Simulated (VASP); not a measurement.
Set up this calculation in VASP 6.6.1, as the native input.

- Task: single point
- Functional: PBE
- Potentials or basis: VASP PAW PBE potentials, release 64 (Br, Tl_d)
- Cutoff: 520 eV
- k mesh: 1 × 1 × 1
- Occupations: gaussian, width 0.01 eV
- Spin: no spin polarisation
- Further INCAR settings: ALGO = Normal; EDIFF = 1e-07; NBANDS = 17

The structure of BrTl lies in POSCAR:

```
TlBr
1.0
    9.0000000000      0.0000000000      0.0000000000
    0.0000000000      9.0000000000      0.0000000000
    0.0000000000      0.0000000000     12.0000000000
Br Tl
1 1
Direct
    0.5014444400      0.5023333300      0.3937420400
    0.5014444400      0.5023333300      0.6119246200
```

The input as run:

INCAR

```
PREC = Accurate
ENCUT = 520
EDIFF = 1E-7
ISMEAR = 0
SIGMA = 0.01
LREAL = F
LASPH = T
NELM = 100
ALGO = Normal
ISIF = 2
LWAVE = F
LCHARG = F
GGA = PE
NBANDS = 17
```

KPOINTS

```
regular mesh
0
Gamma
  1 1 1
```

Potentials or basis: VASP PAW PBE potentials, release 64 (Br, Tl_d).

Launch:

```console
$ cat potpaw_PBE.64/Br/POTCAR potpaw_PBE.64/Tl_d/POTCAR > POTCAR
$ mpirun -np 1 vasp_gam > vasp.out
```

It gave:

```json
{
 "Largest force": "0.404 eV/Å",
 "Gap between the frontier levels": "3.83 eV"
}
```

Caveat: spin-orbit coupling is left out, which as a rule narrows the gap of such compounds by several tenths of an eV.

It took 43 s on 1 thread of AMD EPYC 9R45 96-Core Processor (Zen 5) (shared host), peak memory 0.72 GiB.
